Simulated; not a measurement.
# An added C started as a split pair with a Zr atom in cubic perovskite BaZrO3, 41 atoms, charge 0

All numbers come from an electronic-structure code (PAW, plane waves, no spin–orbit coupling) at the single k point (¼, ¼, ¼) without its symmetry partners. The atoms were relaxed with PBEsol in a fixed cell; other functionals are single points on those atoms unless said otherwise. The valence top and gap of the host come from its small cell on a dense mesh, with the band extrema sought between the mesh points, lined up by the mean potential, PBEsol gap 3.17 eV, HSE06 gap 4.74 eV, r²SCAN gap 3.78 eV.

Relaxed structure:

```
CELL_PARAMETERS angstrom
8.36196 0.00000 0.00000
0.00000 8.36196 0.00000
0.00000 0.00000 8.36196
ATOMIC_POSITIONS crystal
Ba 0.99381 0.00467 0.99748
Ba 0.99462 0.00351 0.50356
Ba 0.99435 0.49495 0.99720
Ba 0.99348 0.49615 0.50392
Ba 0.49467 0.98830 0.98687
Ba 0.49352 0.98082 0.51616
Ba 0.49330 0.51131 0.98830
Ba 0.49459 0.50387 0.50798
Zr 0.23409 0.25083 0.25195
Zr 0.24096 0.24921 0.75159
Zr 0.24452 0.74931 0.24996
Zr 0.24035 0.74907 0.75029
Zr 0.75384 0.25081 0.25119
Zr 0.74705 0.24930 0.75120
Zr 0.74325 0.74926 0.24988
Zr 0.74769 0.74912 0.75031
O 0.20663 0.24865 0.99431
O 0.22785 0.25572 0.50315
O 0.24982 0.75122 0.99992
O 0.24610 0.75064 0.50046
O 0.77958 0.24737 0.99420
O 0.76012 0.25985 0.50301
O 0.73812 0.75319 0.99970
O 0.74175 0.74862 0.50017
O 0.99387 0.28696 0.25059
O 0.99386 0.22787 0.73779
O 0.99395 0.72647 0.24861
O 0.99407 0.76736 0.75030
O 0.49454 0.22147 0.32513
O 0.49396 0.26321 0.75695
O 0.49401 0.77708 0.25144
O 0.49401 0.73772 0.74764
O 0.22490 0.00263 0.24972
O 0.26176 0.99809 0.74937
O 0.27638 0.50041 0.25237
O 0.23046 0.50147 0.75128
O 0.76339 0.00270 0.25136
O 0.72644 0.99797 0.74726
O 0.71102 0.50039 0.24954
O 0.75769 0.50155 0.75366
C 0.49359 0.25478 0.17607
```

Chemical potentials μ are those of reference phases of the elements at zero temperature by the same functional (the usual solids, diamond for C, grey Sn, and the molecules H2, N2, O2, F2, Cl2, Br2 and S8).

```csv
functional,E(defect) − E(host) − Σ nμ + q·E_VBM (eV),monopole (eV),alignment (eV),formation energy at E_F = VBM (eV),moment (μB),"wall time, shared host"
PBEsol,5.45,0.00,0.00,5.45,0 (no spin),23 s on NVIDIA GB300 (relaxation)
HSE06,5.92,0.00,0.00,5.92,0 (no spin),17 s on NVIDIA GB300
r²SCAN,5.89,0.00,0.00,5.89,0 (no spin),4.3 s on NVIDIA GB300
```

HSE06 one-electron levels near the gap (the ten most localised at most), from the host's valence top:

| level (eV) | spin | filling | atoms sharing it | element of the atom with most weight |
| --- | --- | --- | --- | --- |
| -0.23 | both | 2.00 | 16.1 | spread |
| -0.21 | both | 2.00 | 14.7 | spread |
| -0.17 | both | 2.00 | 13.0 | spread |
| -0.09 | both | 2.00 | 18.8 | spread |
| -0.01 | both | 2.00 | 17.2 | spread |
| 0.15 | both | 2.00 | 7.0 | O |
| 1.93 | both | 2.00 | 4.7 | C |
| 3.99 | both | 0.00 | 3.4 | C |

r²SCAN one-electron levels near the gap (the ten most localised at most), from the host's valence top:

```
level (eV)  spin  filling  atoms sharing it  element of the atom with most weight
     -0.28  both     2.00              15.6                                spread
     -0.20  both     2.00              14.6                                spread
     -0.18  both     2.00              18.9                                spread
     -0.14  both     2.00              12.2                                     O
     -0.07  both     2.00              18.7                                spread
      0.00  both     2.00              17.2                                spread
      0.20  both     2.00               6.6                                     O
      1.82  both     2.00               4.9                                     C
      2.81  both     0.00               3.2                                     C
```

All elements are taken at their own reference at once; growth conditions shift these energies, within the limits that competing phases set.

The ideal cubic host may itself distort, and that gain is in these energies.

One k point and a cell of this size can leave errors of several tenths of an eV in such numbers.
